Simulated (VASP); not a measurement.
The system is Te2Os.

```
Os Te
1.0
     0.00000    3.35547    3.35547
     3.35547    0.00000    3.35547
     3.35547    3.35547    0.00000
Os Te
1 2
Direct
  0.00000 0.00000 0.00000
  0.25000 0.25000 0.25000
  0.75000 0.75000 0.75000
```

The cell comes from a database or a generator and needn't be the stable form of this composition.

Base run:

* Program: VASP 6.6.1
* Functional: PBEsol
* Potentials or basis: VASP PAW PBE potentials, release 64 (Os, Te)
* Cutoff: 520 eV
* k mesh: 7 × 7 × 7
* Occupations: fermi-dirac, width 0.05 eV
* Spin: no spin polarisation

Its results: pressure -11.8 GPa.

**Question.** The run is repeated on the same cell with these changes: functional from PBEsol to revPBE. What comes out?

**Answer.** Pressure -6.6 GPa.

revPBE binds less tightly than PBEsol, so the same cell stands under more pressure.

Caveats: the PAW data sets were made with another functional, which shifts forces and pressure a little.

Wall time of the runs with 3 atoms in the input: revPBE band structure, 2.6 min; PBEsol band structure, 3.1 min. They ran on one MPI rank of AMD EPYC 7R13 (Zen 3). Launch command: `mpirun -np 1 vasp_std > vasp.out`. This isn't a like-for-like benchmark. The hosts were shared, so the times are rough.
